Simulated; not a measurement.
Theory: DFT PBE, scalar-relativistic, plane waves, PAW. All cells share a 420 eV cutoff and Γ-centred k meshes spaced at most about 0.3 Å⁻¹ (about 0.25 or finer for metals, 2π included). No spin polarisation in the final relaxations.

The zero of energy is the elements' standard structures at the same level; no fitted shifts are applied.

A relaxed structure of Al3Ni2 has 13.33 Å³/atom, −0.36 eV/atom against the elements, no gap on its mesh:

```
CELL_PARAMETERS angstrom
2.79219 0.00000 0.00000
-1.39610 2.41811 0.00000
0.00000 0.00000 19.74370
ATOMIC_POSITIONS crystal
Al 0.33333 0.66667 0.05917
Al 0.33333 0.66667 0.25000
Al 0.33333 0.66667 0.44083
Al 0.66667 0.33333 0.94083
Al 0.66667 0.33333 0.55917
Al 0.66667 0.33333 0.75000
Ni 0.33333 0.66667 0.84637
Ni 0.33333 0.66667 0.65363
Ni 0.66667 0.33333 0.15363
Ni 0.66667 0.33333 0.34637
```

Question: Predict cell, energy and gap of Al3Cu2 with the same space group and Wyckoff sites.

Answer: Al3Cu2 has a = 2.827 Å, c = 20.803 Å: 14.40 Å³/atom, −0.06 eV/atom against the elements, no gap on its mesh. The volume per atom changes by +8.0 % and the formation energy by +0.30 eV/atom (from unrounded values). Covalent radii: Ni 1.24 Å, Cu 1.32 Å; electronegativities 1.91 and 1.90. The cell follows the size of the atom. Al on a site of symmetry 3m has 3 Cu at 2.61 Å and 9 Al at 2.83 Å; around Al on a site of symmetry -6m2 lie 6 Cu at 2.59 Å and 6 Al at 2.83 Å; around Cu lie 6 Al at 2.59–2.61 Å and 6 Cu at 2.83 Å.

```cif
data_structure
_symmetry_space_group_name_H-M 'P6_3/mmc'
_symmetry_Int_Tables_number 194
_cell_length_a 2.8270
_cell_length_b 2.8270
_cell_length_c 20.8033
_cell_angle_alpha 90.000
_cell_angle_beta 90.000
_cell_angle_gamma 120.000
_cell_volume 143.98
loop_
_atom_site_label
_atom_site_type_symbol
_atom_site_symmetry_multiplicity
_atom_site_Wyckoff_symbol
_atom_site_fract_x
_atom_site_fract_y
_atom_site_fract_z
_atom_site_occupancy
Al1 Al 4 f 0.33333 0.66667 0.05565 1
Al2 Al 2 c 0.33333 0.66667 0.25000 1
Cu1 Cu 4 f 0.33333 0.66667 0.65329 1
```

The two cells were relaxed from separate starts that ended on the same group and sites; neither need be the stable form of its compound. Trial moments died out on the coarse mesh in Al3Ni2 P6_3/mmc; another magnetic start might hold. Cells relaxed within their symmetry can be saddle points.

Wall time of the runs with 10 atoms in the input, where recorded: PBE single point, 6.9 s; PBE cell relaxation (2 runs), 83 s to 3.2 min each. They ran on one thread of Intel Xeon 6975P-C (Granite Rapids) or Intel Xeon Platinum 8259CL (Skylake/Cascade Lake). Launch command: `dft run input.yaml --threads 1 --pin off --max-ram 2560MiB --backend cpu --events-out ev --progress --plain --runs-dir out`. The times give a sense of scale, and aren't a controlled comparison. The hosts were shared, and the program was a development build.
